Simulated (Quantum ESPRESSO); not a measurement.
LiTi:

```
Li Ti
1.0
     2.23558   -1.32683    0.00000
     2.23558    1.32683    0.00000
    -0.99419    0.00000    4.48795
Li Ti
1 1
Cartesian
  1.2229 0.0000 1.1025
  2.2540 0.0000 3.3855
```

The cell was built by a generator and needn't be a form met in nature.

Base run:

```yaml
Program: Quantum ESPRESSO 7.5
Functional: PBE
Potentials_or_basis: SSSP 1.3 efficiency PBE
Cutoff: 748 eV
Density_cutoff: 5987 eV
k_mesh: 12 × 12 × 6
Occupations: fermi-dirac, width 0.05 eV
Spin: no spin polarisation
```

Its results: band gap on the k mesh none (metal or under the smearing width); pressure 18.9 GPa; largest force 0.252 eV/Å.

Task: The run is repeated on the same cell with these changes: potentials or basis from SSSP 1.3 efficiency PBE to PseudoDojo 0.5 SR PBE standard; cutoff from 748 eV to 1143 eV; density cutoff from 5987 eV to 4572 eV; occupations from fermi-dirac, width 0.05 eV to fermi-dirac, width 0.136 eV. What comes out?

Result: Band gap on the k mesh none (metal or under the smearing width); pressure 19.3 GPa; largest force 0.252 eV/Å.

Caveats: so large a pressure means that the cell lies far from this level's equilibrium, or that cutoff or potentials fall short.

Cost: of two timed runs behind this (PBE single point; inputs of 2 atoms), the shorter took 25 s of wall time and the longer 58 s, on one thread of AMD EPYC 9R45 (Zen 5). The hosts were shared with other jobs.
